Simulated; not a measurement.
CsH built on the zincblende prototype, relaxed with r2SCAN in a plane-wave code. It is cubic, F-43m (No. 216); conventional cell a = 6.990 Å, 42.70 Å³ an atom. Cs is surrounded by 4 H at 3.03 Å; H is surrounded by 4 Cs at 3.03 Å.

The axes x, y and z are those of this cell:
```yaml
crystal:
  lattice:
    - [0.00000, 3.49517, 3.49517]
    - [3.49517, 0.00000, 3.49517]
    - [3.49517, 3.49517, 0.00000]
  atoms:
    - { symbol: Cs, position: [0.00000, 0.00000, 0.00000] }
    - { symbol: H, position: [0.25000, 0.25000, 0.25000] }
```

Unstrained: PBE gives an indirect gap of 2.871 eV, from W to X; the least direct gap is 2.909 eV at X. The r2SCAN gap is indirect, 3.144 eV (W to X), below the direct gap of 3.180 eV at X. HSE06 gives an indirect gap of 3.781 eV, from W to X; the least direct gap is 3.813 eV at X. Meshes: PBE 6×6×6, r2SCAN 6×6×6, HSE06 4×4×4. Strains are changes of length per length, and xy shears are angles. After each strain the atoms were relaxed again with r2SCAN within the symmetry that the strain leaves, so tilts or polar shifts that break it weren't tested; points keep the names that they have in the unstrained zone. The cell comes from a prototype generator: it can be a known phase or a hypothetical one. Spin polarisation is off.

(1) Estimate what biaxial -1.33 % in x and y, z held does to the gap.

(2) Apply xy shear, engineering strain (angle) +2.54 %. How far does the gap move, against the unstrained cell?

(3) Estimate what uniaxial -2.29 % along [111], other directions held does to the gap.

(4) Order the strained cells by their HSE06 gap, smallest first.
A. xy shear, engineering strain (angle) +2.54 %
B. biaxial -1.33 % in x and y, z held
C. uniaxial -2.29 % along [111], other directions held

Answers

(1) HSE06: the gap goes from 3.781 to 3.757 eV (-0.024 eV).

(2) HSE06: the gap goes from 3.781 to 3.781 eV (0.000 eV).

(3) PBE: the gap goes from 2.871 to 2.857 eV (-0.014 eV). r2SCAN: the gap goes from 3.144 to 3.127 eV (-0.017 eV). HSE06: the gap goes from 3.781 to 3.771 eV (-0.010 eV). The r2SCAN energy rises by 0.7 meV an atom.

(4) B (3.76 eV), C (3.77 eV), A (3.78 eV).

Spin-orbit coupling is left out.

The meshes of the hybrids are coarse, so their gaps aren't converged to the digits shown.

Wall-clock times with 2 atoms in the input: PBE single point (2 runs), 1.4 to 3.1 s each; r2SCAN single point (2 runs), 3.3 to 6 s each; HSE06 single point (4 runs), 31 to 57 s each. They ran on 2 to 4 threads of Intel Xeon Platinum 8375C (Ice Lake), where recorded. Launch command of the longest: `dft run input.yaml --threads 4 --pin off --max-ram 3686MiB --backend cpu --events-out ev --progress --plain --runs-dir out`. Each time covers all that its run computed. Some hosts were shared, so the times are rough. The program was a development build.
